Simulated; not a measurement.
## Structures of Hf₃Ti: which is lowest?

Plane-wave DFT with scalar-relativistic PAW potentials, cutoff 420 eV, Γ-centred meshes chosen by cell and gap, Gaussian smearing with energies taken to zero width. Every cell was relaxed (cell and atoms) in a run of its own, within the symmetry of its start. Functional: PBE.

Relaxed structures (starts from databases or built by putting these elements on another compound's sites):
A. Pm-3n, 8 atoms in the computed cell, a = 5.548 Å; sites (symmetry × multiplicity) Hf -4m.2 × 6, Ti m-3. × 2; start: built
B. Pm-3m, 4 atoms in the computed cell, a = 4.399 Å; sites (symmetry × multiplicity) Hf 4/mm.m × 3, Ti m-3m × 1; start: built
C. P6_3/mmc, 8 atoms in the computed cell, a = 6.294 Å, c = 4.964 Å; sites (symmetry × multiplicity) Hf mm2 × 6, Ti -6m2 × 2; start: built

Problem. Rank them by energy. Could pressure change the order?

Solution.
```tsv
structure	group	E − E(lowest) (meV/atom)	V (Å³/atom)	gap on mesh (eV)
C	P6_3/mmc	0.0	21.29	0.00
B	Pm-3m	68	21.28	0.00
A	Pm-3n	234	21.34	0.00
```

C is lowest, 68 meV/atom under B. The two lowest differ in volume by under 3 %, too little for a first-order estimate of what pressure does to that pair (other pairs aren't weighed here); with rigid cells even 3 % in favour of the higher one would need about 17 GPa. Other structures may lie lower than all of these, and vibrations aren't counted.

Spin-orbit coupling is left out, which matters for the bands of heavy elements.

Timing: 3 timed runs behind this (PBE cell relaxation; inputs of 4 to 8 atoms) needed 34 s to 3.2 min of wall time each, on one thread of various Arm Neoverse and Intel Xeon processors. Launch command: `dft run input.yaml --threads 1 --pin off --max-ram 2560MiB --backend cpu --events-out ev --progress --plain --runs-dir out`. The hosts were shared, so the times are rough. The program was a development build.
